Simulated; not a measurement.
## Structure relaxation of IrO2

The calculation used DFT PBE, scalar-relativistic, plane waves, PAW. Cutoff 420 eV, Γ-centred k mesh, Gaussian smearing, no spin polarisation in the final step.

A relaxed cell is given with its space group left out.

```
Ir O
1.0
     0.00000    3.10921    3.10921
     3.10921    0.00000    3.10921
     3.10921    3.10921    0.00000
Ir O
2 4
Cartesian
  0.0000 0.0000 0.0000
  1.5546 1.5546 1.5546
  3.8865 3.8865 3.8865
  3.8865 2.3319 2.3319
  2.3319 2.3319 3.8865
  2.3319 3.8865 2.3319
```

The zero of energy is the elements' standard structures at the same level (O₂ as a molecule); no fitted shifts are applied.

**Question.** What space group does it have?

**Answer.** Fd-3m (No. 227). Conventional cell: a = 6.218 Å. Ir is coordinated by 12 O at 2.58 Å and 4 Ir at 2.69 Å; O is coordinated by 6 O at 2.20 Å and 6 Ir at 2.58 Å.

**Question.** What is its formation energy per atom?

**Answer.** 1.83 eV/atom.

**Question.** Is it a metal?

**Answer.** Yes, bands cross the Fermi level on the 10×10×10 mesh.

The final run used a 10×10×10 mesh on its 6-atom cell and 0.10 eV smearing. The k mesh leaves about 4 meV/atom of noise in metals. Spin–orbit coupling is left out. The cell came from a trial start, so IrO2 may not exist in this structure.

Cost: 3 runs of about 0.36 core-minutes in all, on Intel Xeon 6975P-C (Granite Rapids) (shared hosts).